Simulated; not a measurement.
## C started midway between two neighbours in cubic perovskite SrTiO3, 41 atoms, charge 0

All numbers come from an electronic-structure code (PAW, plane waves, no spin–orbit coupling) at the single k point (¼, ¼, ¼) without its symmetry partners. The atoms were relaxed with PBEsol in a fixed cell; other functionals are single points on those atoms unless said otherwise. The valence top and gap of the host come from its small cell on a dense mesh, with the band extrema sought between the mesh points, lined up by the mean potential, PBEsol gap 1.85 eV, HSE06 gap 3.37 eV, r²SCAN gap 2.29 eV.

Cell: a = 7.783 Å, b = 7.783 Å, c = 7.783 Å, α = 90.00°, β = 90.00°, γ = 90.00°.

Nearest atoms after relaxation, from the placed atom (for vacancies from the middle of the vacant sites): O at 1.25 Å, Ti at 2.11 Å, Ti at 2.11 Å, Sr at 2.43 Å, O at 2.52 Å, O at 2.61 Å, O at 2.62 Å, O at 2.66 Å.

Chemical potentials μ are those of reference phases of the elements at zero temperature by the same functional (the usual solids, diamond for C, grey Sn, and the molecules H2, N2, O2, F2, Cl2, Br2 and S8).

```csv
functional,E(defect) − E(host) − Σ nμ + q·E_VBM (eV),monopole (eV),alignment (eV),formation energy at E_F = VBM (eV),moment (μB),"wall time, shared host"
PBEsol,5.81,0.00,0.00,5.81,0 (no spin),23 s on NVIDIA H100 (relaxation)
```

Question: Estimate the formation energy and moment that HSE06 gives on these atoms.

Answer: 6.46 eV at E_F = VBM, moment 0 (no spin). r²SCAN gives 6.28 eV.

HSE06 one-electron levels near the gap (the ten most localised at most), from the host's valence top:

```
level (eV)  spin  filling  atoms sharing it  element of the atom with most weight
     -0.25  both     2.00              14.4                                spread
     -0.21  both     2.00              13.7                                spread
     -0.11  both     2.00               9.8                                     O
      1.73  both     2.00               7.0                                     C
```

r²SCAN one-electron levels near the gap (the ten most localised at most), from the host's valence top:

| level (eV) | spin | filling | atoms sharing it | element of the atom with most weight |
| --- | --- | --- | --- | --- |
| -0.23 | both | 2.00 | 15.0 | spread |
| -0.20 | both | 2.00 | 14.5 | spread |
| -0.11 | both | 2.00 | 10.1 | O |
| 1.55 | both | 2.00 | 7.5 | C |

All elements are taken at their own reference at once; growth conditions shift these energies, within the limits that competing phases set.

The ideal cubic host may itself distort, and that gain is in these energies.

One k point and a cell of this size can leave errors of several tenths of an eV in such numbers.
